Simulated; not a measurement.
Level of theory: DFT PBE, scalar-relativistic, plane waves, PAW. Settings: cutoff 420 eV, Γ-centred meshes spaced at most about 0.3 Å⁻¹, and about 0.25 Å⁻¹ or finer for metals (2π included), Gaussian smearing. Cells run with spin keep no moment; the others have no spin polarisation.

Each guess is relaxed in cell and atoms at zero pressure, on a coarse mesh first where it starts far from rest and then on a converged one. The steps can't lower the symmetry of the start, but it can rise. Energies are static (0 K, no zero-point motion).

Two unrelaxed guesses for MgSi₄N:

A.

```cif
data_structure
_symmetry_space_group_name_H-M 'P-43m'
_symmetry_Int_Tables_number 215
_cell_length_a 4.7684
_cell_length_b 4.7684
_cell_length_c 4.7684
_cell_angle_alpha 90.000
_cell_angle_beta 90.000
_cell_angle_gamma 90.000
_cell_volume 108.42
loop_
_atom_site_label
_atom_site_type_symbol
_atom_site_symmetry_multiplicity
_atom_site_Wyckoff_symbol
_atom_site_fract_x
_atom_site_fract_y
_atom_site_fract_z
_atom_site_occupancy
Mg1 Mg 1 a 0.00000 0.00000 0.00000 1
Si1 Si 4 e 0.77190 0.77190 0.77190 1
N1 N 1 b 0.50000 0.50000 0.50000 1
```

B.

```cif
data_structure
_symmetry_space_group_name_H-M 'F-43m'
_symmetry_Int_Tables_number 216
_cell_length_a 7.0283
_cell_length_b 7.0283
_cell_length_c 7.0283
_cell_angle_alpha 90.000
_cell_angle_beta 90.000
_cell_angle_gamma 90.000
_cell_volume 347.18
loop_
_atom_site_label
_atom_site_type_symbol
_atom_site_symmetry_multiplicity
_atom_site_Wyckoff_symbol
_atom_site_fract_x
_atom_site_fract_y
_atom_site_fract_z
_atom_site_occupancy
Mg1 Mg 4 a 0.00000 0.00000 0.00000 1
Si1 Si 16 e 0.87489 0.37489 0.12511 1
N1 N 4 c 0.25000 0.25000 0.25000 1
```

Task: Which guess leads to the lower structure, and by how much?

Result: A ends lower, by 73 meV/atom. A: P-43m at 18.1 Å³/atom → P-43m at 19.6 Å³/atom; B: F-43m at 14.5 Å³/atom → F-43m at 14.6 Å³/atom. The shortest distance is 1.82 Å (Si–N) in the end of A and 2.48 Å (Si–Si) in the end of B. The end of B holds Si–Si bonds in all directions (shortest 2.48 Å); in the end of A the shortest Si–Si distance is 2.98 Å. End of A. Conventional cell: a = 4.899 Å. Mg has 4 Si at 2.42 Å; around Si lie 1 N at 1.82 Å and 1 Mg at 2.42 Å; around N lie 4 Si at 1.82 Å. End of B. Conventional cell: a = 7.047 Å. Around Mg lie 12 Si at 2.92 Å and 4 N at 3.05 Å; Si is surrounded by 6 Si at 2.48–2.50 Å, 3 N at 2.92 Å and 3 Mg at 2.92 Å; around N lie 12 Si at 2.92 Å and 4 Mg at 3.05 Å (long contacts).

Ends held by symmetry can be saddle points. Neither end is the lowest form computed: that has space group P6/mmm (No. 191) and lies 115 meV/atom below the better end. Even the lowest of the cells shown lies +0.84 eV/atom against the elements. Some candidate types were left out of the draw beforehand, so a known form may be missing.
